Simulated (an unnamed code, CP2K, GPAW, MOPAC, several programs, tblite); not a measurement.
CsPbF₃ (cubic perovskite) from semi-empirical methods to plane-wave DFT

CsPbF₃ in the cubic perovskite structure, relaxed with r2SCAN in the unnamed code, was computed with several methods. The symmetry is Pm-3m (No. 221, cubic); conventional cell a = 4.834 Å, 22.60 Å³ an atom. Around Cs lie 12 F at 3.42 Å; around Pb lie 6 F at 2.42 Å; around F lie 2 Pb at 2.42 Å and 4 Cs at 3.42 Å. (Calculated; spin-unpolarised; the phase may be known or hypothetical.)

```
Cs Pb F
1.0
     4.83430    0.00000    0.00000
     0.00000    4.83430    0.00000
     0.00000    0.00000    4.83430
Cs Pb F
1 1 3
Cartesian
  0.0000 0.0000 0.0000
  2.4171 2.4171 2.4171
  2.4171 2.4171 0.0000
  2.4171 0.0000 2.4171
  0.0000 2.4171 2.4171
```

Gaps and times are for a single point on this cell; volume and bulk modulus come from each method's own relaxation or energy curve at fixed shape. Times are rough, from shared hosts (Arm Neoverse V2), and each method has its own mesh and cell size. GFN1-xTB (tblite): levels, charges or heat of formation failed a check of plausibility, so no values are given. PM6 (MOPAC), PM7 (MOPAC), GFN1-xTB (tblite), GFN2-xTB (tblite) treat a cluster of cells at its zone centre, which samples few k points: where these miss a band edge, the gap comes out too large for that reason alone. Gaps from k meshes are read at a limited set of points (mesh, symmetry points, PBE's band edges), so each method's own least gap may be somewhat smaller. xTB and the PM methods were fitted mostly to molecules, and can miss a solid's gap by electronvolts. Minimal bases can be far off for gaps. GLLB-SC's gap includes the derivative discontinuity. d marks a direct gap, i an indirect one (no mark: not told apart), a dash a value that wasn't computed or didn't pass its checks.

| method | kind | gap (eV) | own volume (Å³/atom) | bulk modulus (GPa) | atoms computed | processor time |
| --- | --- | --- | --- | --- | --- | --- |
| PM7 (MOPAC) | semi-empirical | 10.10 | – | – | 40 | – |
| PM6 (MOPAC) | semi-empirical | 6.25 | – | – | 40 | – |
| light PBE (260 eV, its own mesh) | light plane-wave | 2.68 d | – | – | 5 | 1.1 s |
| GFN1-xTB (tblite) | tight binding | – | – | – | 40 | – |
| GFN2-xTB (tblite) | tight binding | 4.51 | – | – | 40 | – |
| PBE | semilocal | 2.79 d | 23.60 | 39 | 5 | 4.7 s |
| r2SCAN | semilocal | 3.19 d | 22.60 | 46 | 5 | 11 s |
| PBE/SZV (CP2K) | small basis | 2.05 d | – | – | 5 | – |
| PBE/DZVP (CP2K) | small basis | 2.75 d | – | – | 5 | – |
| GLLB-SC (GPAW) | model potential | 5.18 | – | – | 5 | – |

Against r2SCAN (3.19 eV) the nearest gap at the points sampled is that of PBE (-0.40 eV) and the farthest that of PM7 (MOPAC) (+6.92 eV). r2SCAN is only a yardstick of convenience: semilocal gaps usually lie below measured ones, which GLLB-SC and hybrids aim to mend.

Spin-orbit coupling is left out, which matters wherever the heavy atoms make up the band edges.
